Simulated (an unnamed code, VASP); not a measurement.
**MoS2 in VASP and in the unnamed code**

Contents of INCAR:

```
SYSTEM = MoS2
ALGO     = Fast           ! electronic algorithm
DIPOL    = 0.5 0.5 0.323
EDIFF    = 1E-6           ! SCF threshold, eV
ENCUT    = 520            ! plane-wave cutoff, eV
GGA      = CA             ! functional
IDIPOL   = 3            
ISIF     = 2              ! what is computed and relaxed
ISMEAR   = 0              ! smearing method
LASPH    = .TRUE.         ! aspherical terms in the spheres
LCHARG   = .TRUE.         ! write CHGCAR
LDIPOL   = .TRUE.       
LELF     = .TRUE.         ! ELF
LREAL    = .FALSE.        ! projectors in reciprocal space
LVACPOTAV= .TRUE.       
LVHAR    = .TRUE.       
LWAVE    = .FALSE.        ! write WAVECAR
NBANDS   = 35             ! bands
NELM     = 100            ! most SCF steps
PREC     = Accurate       ! precision mode
SIGMA    = 0.01           ! smearing width, eV
```

Contents of KPOINTS:

```
k-points
0
G
  12 12 1
  0 0 0
```

Contents of POSCAR:

```
MoS2
1.0
    3.1724071981      0.0000000000      0.0000000000
   -1.5862035991      2.7473852247      0.0000000000
    0.0000000000      0.0000000000     43.3800358432
Mo S
2 4
Direct
    0.3333333333      0.6666666667      0.2508844385
    0.6666666667      0.3333333333      0.3945737650
    0.6666666667      0.3333333333      0.2867569970
    0.6666666667      0.3333333333      0.2150308747
    0.3333333333      0.6666666667      0.4304273288
    0.3333333333      0.6666666667      0.3587012064
```

Input for the unnamed code:

```yaml
crystal:
  lattice:
    - [3.1724071981, 0.0, 0.0]
    - [-1.5862035991, 2.7473852247, 0.0]
    - [0.0, 0.0, 43.3800358432]
  atoms:
    - { symbol: Mo, position: [0.3333333333, 0.6666666667, 0.2508844385] }
    - { symbol: S, position: [0.6666666667, 0.3333333333, 0.286756997] }
    - { symbol: S, position: [0.6666666667, 0.3333333333, 0.2150308747] }
    - { symbol: Mo, position: [0.6666666667, 0.3333333333, 0.394573765] }
    - { symbol: S, position: [0.3333333333, 0.6666666667, 0.4304273288] }
    - { symbol: S, position: [0.3333333333, 0.6666666667, 0.3587012064] }
  periodic: [true, true, false]
kpoints:
  mp_grid: { grid: [12, 12, 1] }
hamiltonian:
  xc: lda
scf:
  occupations: { method: fixed }
output:
  optics: { e_range: [0, 12], de: 0.05, sigma: 0.1, bands: auto }
```

Alike in both runs: task single point; functional LDA; k mesh 12 × 12 × 1; no spin polarisation.

|  | VASP | unnamed code |
| --- | --- | --- |
| version | VASP 6.6.1 | unnamed code |
| potentials or method | VASP PAW LDA potentials, release 64 (Mo_sv, S) | plane waves, PAW |
| plane-wave cutoff (eV) | 520 | 420 |
| occupations | gaussian, width 0.01 eV | fixed |
| valence electrons in the cell | 52 | 52 |

VASP gave:

```
gap on the k mesh at the Fermi level (eV) : 1.22
```

Estimate the unnamed code's values.

gap on the k mesh at the Fermi level (eV): 1.21.

A hybrid or GW would open this gap; LDA tends to underestimate it.

Time and hardware:

|  | VASP | unnamed code |
| --- | --- | --- |
| wall time | not given | 61 s |
| run on | 1 core | 4 threads |
| processor | Intel Xeon Platinum 8488C (Sapphire Rapids) | Intel Xeon Platinum 8488C (Sapphire Rapids) |
| launch command | `mpirun -np 1 vasp_std > vasp.out` | `dft run input.yaml --threads 4 --pin off --max-ram 5529MiB --backend cpu --events-out ev --progress --plain --runs-dir out` |

Each time is that of a single run on a shared host, so it is rough. A run may also have computed things that aren't shown. The unnamed code was a development build.
